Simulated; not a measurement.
# AlNi (Pm-3m): equation of state with a fit in Python

A script is to give an equation of state with a fit; the system is AlNi (Pm-3m).

All numbers are computed with an electronic-structure code through its Python package. Level of theory: DFT PBEsol, plane waves, PAW.

**What is known from experiment.**

The values below are compiled ones for bulk nickel aluminide in the ordered CsCl-type (B2) structure, space group Pm-3m. This phase exists over a range of several atomic per cent about the equiatomic composition, and its cell size and density vary with the nickel content, so the figures are not fine tests of a calculation on stoichiometric NiAl.

Measurements of the cubic cell give a = 2.881 Å [5] and, to fewer figures, 2.88 Å [6]. A third value, 2.865 Å [4], is old and clearly too small for stoichiometric NiAl; 2.881 Å also lies slightly below the modern stoichiometric value.

Density determinations give 5.85 g/cm³ [3], 5.86 g/cm³ [7] and 5.9 g/cm³ [8]. An ideal stoichiometric crystal with the usual cell would have a density of about 5.9 g/cm³.

Elastic measurements give a Young's modulus of 184 GPa at room temperature [2], and the same figure is listed for 20 °C [3]; the two entries may go back to one measurement. An elastic modulus of 293 GPa [1] is unusual, being about half as large again as the accepted polycrystalline value of roughly 190 GPa. Single crystals of NiAl are strongly anisotropic, so a calculated modulus should be averaged over orientations before it is compared with 184 GPa. Thermal softening places the room-temperature modulus somewhat below that of the static lattice.

Sources

[1] a printed reference work, on brazing of ceramics and intermetallic compounds
[2] a printed reference work, on mechanical alloying synthesis of intermetallic compounds
[3] a printed reference work, on stiffness and oxidation resistance of intermetallic compounds
[4] a printed reference work, on lattice parameters of common binary compounds
[5] a printed reference work, on crystal structures of wurtzite, nickel arsenide, caesium chloride compounds
[6] a printed reference work, on crystal lattice parameters listed by structure type
[7] a printed reference work, on refractory metal alloys and structural intermetallic compounds
[8] a printed reference work, on intermetallics and metal matrix composite materials

This is context; the session makes no direct comparison.

## 1. The system

It takes space group Pm-3m (No. 221, cubic). Conventional cell: a = 2.881 Å, b = 2.881 Å, c = 2.881 Å, α = 90.00°, β = 90.00°, γ = 90.00°. Al (site symmetry m-3m) is surrounded by 8 Ni at 2.50 Å. Around Ni (site symmetry m-3m) lie 8 Al at 2.50 Å.

No structure file is read: the coordinates are typed or built in the script.

## 2. The script

Contents of alni.py:

```python
"""Equation of state of AlNi."""

import warnings

import dft as az
import numpy as np

VECTORS = np.array([
    [2.881, 0.0, 0.0],
    [0.0, 2.881, 0.0],
    [0.0, 0.0, 2.881],
])
SITES = [
    ("Al", [0.0, 0.0, 0.0], 0.0),
    ("Ni", [0.5, 0.5, 0.5], 1.5),
]


def on_lattice(cell):
    crystal = az.Crystal(lattice=az.Lattice.of(cell))
    for symbol, position, moment in SITES:
        crystal = crystal.atom(symbol, position, moment=moment or None)
    return crystal

warnings.simplefilter("ignore", az.DeckWarning)

# scale the volume, keep shape and fractions
volumes, energies, pressures = [], [], []
for scale in np.linspace(0.9, 1.1, 9):
    cell = VECTORS * scale ** (1 / 3)
    job = (
        on_lattice(cell).calculation()
        .functional(az.Functional.PBESOL)
        .occupations(az.OccupationsMethod.FERMI_DIRAC, width=0.05)
        .spin("collinear")
        .basis(500)
        .kpoints(10, 10, 10)
        .stress()
    )
    r = job.run(threads=1, pin="off").report
    volumes.append(abs(np.linalg.det(cell)) / len(SITES))
    energies.append(r["free_energy_ev"] / len(SITES))
    pressures.append(np.trace(r["stress_gpa"]) / 3)
    print(f"V = {volumes[-1]:8.4f} A^3/atom  F = {energies[-1]:.5f} eV/atom  P = {pressures[-1]:8.3f} GPa")

# third-order Birch-Murnaghan: a cubic in V^(-2/3)
x = np.array(volumes) ** (-2 / 3)
poly = np.polynomial.Polynomial.fit(x, energies, 3).convert()
roots = poly.deriv().roots()
x0 = min((r.real for r in roots if abs(r.imag) < 1e-9 and poly.deriv(2)(r.real) > 0), key=lambda r: abs(r - x.mean()))
v0 = x0 ** -1.5
b0 = 4 / 9 * poly.deriv(2)(x0) * v0 ** (-7 / 3) * 160.21766
b1 = 4 + 2 / 3 * x0 * poly.deriv(3)(x0) / poly.deriv(2)(x0)
print(f"V0 = {v0:.4f} A^3/atom, B0 = {b0:.1f} GPa, dB/dP = {b1:.2f}")
```

## 3. The input behind the calls

The engine receives this input (first run):

```yaml
crystal:
  lattice:
    - [2.781574917048819, 0.0, 0.0]
    - [0.0, 2.781574917048819, 0.0]
    - [0.0, 0.0, 2.781574917048819]
  atoms:
    - { symbol: Al, position: [0.0, 0.0, 0.0] }
    - { symbol: Ni, position: [0.5, 0.5, 0.5], spin: 1.5 }
basis:
  ecutwfc: 500.0
kpoints:
  mp_grid:
    grid: [10, 10, 10]
hamiltonian:
  xc: pbesol
magnetization:
  spin_polarized: true
scf:
  occupations:
    method: fermi_dirac
    width: 0.05
output:
  stress: true
```

## 4. The run

Launch:

```bash
$ python alni.py
```

Output:

```text
RunWarning: the starting moments were not kept: the SCF closed with an absolute magnetisation of 2.6e-7 μB, where they sum to 1.5 μB in size (1 site). That is at most 0.1 of that sum. Measured as dr2_m measures the in/out step, that magnetisation stands 5.6e-14 eV from none, at or under the dr2_threshold of 1.0e-7 eV: it is no larger than a step whose dr2_m would equal this threshold. The system may hold no moment; this SCF shows only that its start led to no more than that. To try another start: raise the starting moments (crystal.atoms[].spin, magnetization.per_species, magnetization.initial_magnetization, or on a non-collinear deck that types none of these the spinor_matrix: blocks that [...]
V =  10.7607 A^3/atom  F = -3165.38718 eV/atom  P =   17.757 GPa
V =  11.0597 A^3/atom  F = -3165.41420 eV/atom  P =   11.354 GPa
V =  11.3586 A^3/atom  F = -3165.43005 eV/atom  P =    5.768 GPa
V =  11.6575 A^3/atom  F = -3165.43616 eV/atom  P =    0.894 GPa
V =  11.9564 A^3/atom  F = -3165.43377 eV/atom  P =   -3.361 GPa
V =  12.2553 A^3/atom  F = -3165.42396 eV/atom  P =   -7.073 GPa
V =  12.5542 A^3/atom  F = -3165.40767 eV/atom  P =  -10.312 GPa
V =  12.8531 A^3/atom  F = -3165.38574 eV/atom  P =  -13.135 GPa
V =  13.1520 A^3/atom  F = -3165.35889 eV/atom  P =  -15.591 GPa
V0 = 11.7168 A^3/atom, B0 = 173.5 GPa, dB/dP = 4.35
```

(Warnings from the package without file and line, shortened, repeats left out.)

Wall time 38 s (1 thread of Arm Neoverse V2, shared host); peak memory 0.4 GiB.

## 5. Inputs of later runs

The engine's inputs for some of the other runs:

Run 6, against run 1:

```diff
@@ -3,3 +3,3 @@
-    - [2.781574917048819, 0.0, 0.0]
-    - [0.0, 2.781574917048819, 0.0]
-    - [0.0, 0.0, 2.781574917048819]
+    - [2.904810997151679, 0.0, 0.0]
+    - [0.0, 2.904810997151679, 0.0]
+    - [0.0, 0.0, 2.904810997151679]
```

Run 7, against run 1:

```diff
@@ -3,3 +3,3 @@
-    - [2.781574917048819, 0.0, 0.0]
-    - [0.0, 2.781574917048819, 0.0]
-    - [0.0, 0.0, 2.781574917048819]
+    - [2.9282379039835926, 0.0, 0.0]
+    - [0.0, 2.9282379039835926, 0.0]
+    - [0.0, 0.0, 2.9282379039835926]
```

Run 8, against run 1:

```diff
@@ -3,3 +3,3 @@
-    - [2.781574917048819, 0.0, 0.0]
-    - [0.0, 2.781574917048819, 0.0]
-    - [0.0, 0.0, 2.781574917048819]
+    - [2.951295844713562, 0.0, 0.0]
+    - [0.0, 2.951295844713562, 0.0]
+    - [0.0, 0.0, 2.951295844713562]
```

## 6. What each run gave

From the records of these 9 runs:

```
run  volume (Å³/atom)  energy from run 4 (meV/atom)  pressure (GPa)  SCF cycles  CPU time (s)
  1            10.761                         48.98           17.76          11           3.9
  2            11.060                         21.96           11.35          11           3.8
  3            11.359                          6.11            5.77          11           3.9
  4            11.657                          0.00            0.89          11             4
  5            11.956                          2.39           -3.36          11           4.1
  6            12.255                         12.20           -7.07          11           4.1
  7            12.554                         28.49          -10.31          11           4.3
  8            12.853                         50.42          -13.13          11           4.4
  9            13.152                         77.27          -15.59          11           4.3
```

Energies are free energies F = E - TS of the smeared occupations. 

## 7. Results

| quantity | value |
| --- | --- |
| runs compared | 9 |
| range of energy | 77.27 meV/atom |
| lowest point, volume (Å³/atom) | 11.657 |
| equilibrium volume (fit) | 11.72 Å³/atom |
| bulk modulus (fit) | 173 GPa |

**Reading.** A third-order Birch-Murnaghan fit through the 9 points has its minimum at 11.72 Å³ an atom, 2.0 % below the typed cell, with a bulk modulus of 173 GPa and dB/dP = 4.3. From that minimum the energy rises by 49.1 meV an atom on the compressed side and 77.4 meV on the expanded side. Reading the output:
- The SCF didn't keep the moments it started from (some shrank, vanished or turned); what is printed is the state reached.
- The mesh is modest for a metal, so energies can be off by several to tens of meV an atom and pressures by half a GPa or more; differences at equal mesh fare better.
- Pressure is positive in compression. The starting moments were not kept in at least one run, so it stands on a weaker or other magnetic state than the one typed.
